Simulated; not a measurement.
All numbers below come from DFT PBE, scalar-relativistic, plane waves, PAW, and for the lanthanide a 4f-in-core norm-conserving potential. All cells share a 690 eV cutoff and Γ-centred k meshes spaced about 0.3 Å⁻¹ or finer (0.25 for metals, 2π included). No spin polarisation.

All energies are static (0 K, no zero-point motion).

Two relaxed structures of TmInO2:

A.

```
CELL_PARAMETERS angstrom
1.69892 0.98087 6.50521
-1.69892 0.98087 6.50521
0.00000 -1.96175 6.50521
ATOMIC_POSITIONS crystal
Tm 0.00000 0.00000 0.00000
In 0.50000 0.50000 0.50000
O 0.27650 0.27650 0.27650
O 0.72350 0.72350 0.72350
```

B.

```
CELL_PARAMETERS angstrom
3.39397 0.00000 0.00000
-1.69698 2.93926 0.00000
0.00000 0.00000 12.97070
ATOMIC_POSITIONS crystal
Tm 0.00000 0.00000 0.00000
Tm 0.00000 0.00000 0.50000
In 0.33333 0.66667 0.75000
In 0.66667 0.33333 0.25000
O 0.33333 0.66667 0.41447
O 0.33333 0.66667 0.08553
O 0.66667 0.33333 0.58553
O 0.66667 0.33333 0.91447
```

Question: Which is lower in energy, and by how much?

Answer: B is lower, by 7 meV/atom. A has the layered alpha-NaFeO2 type, space group R-3m (No. 166), 16.3 Å³/atom and a gap of 0.73 eV on its mesh; B has space group P6_3/mmc (No. 194), 16.2 Å³/atom and a gap of 1.01 eV. Counting O atoms around In and Tm (those within 1.25 times the shortest such distance or 1.15 times the sum of covalent radii; the shortest distance is added where it is long for a bond), A and B both have Tm 6, In 6 from 2.9 Å. Both come from trial cells of a structure search, whose lowest cell (delafossite type, R-3m, 16.7 Å³/atom) lies 91 meV/atom below the lower of the two.

Kohn–Sham gaps at this level usually fall short of measured ones. With atoms moved at random, A (by 98 meV/atom) fell into a lower structure. B had no clear such test and can be a saddle point. Some structure types and database cells were kept out of the candidates from the start, so a known form may be missing.

The lanthanide is trivalent by construction, without f bands, f moments or other valences.

Time and hardware: 3 of the runs behind this (PBE cell relaxation; inputs of 4 to 8 atoms) took 2 to 3.1 min of wall time each, on one thread of Arm Neoverse V1. Launch command: `dft run input.yaml --threads 1 --pin off --max-ram 2816MiB --backend cpu --events-out ev --progress --plain --runs-dir out`. The hosts were shared, and the program was a development build.
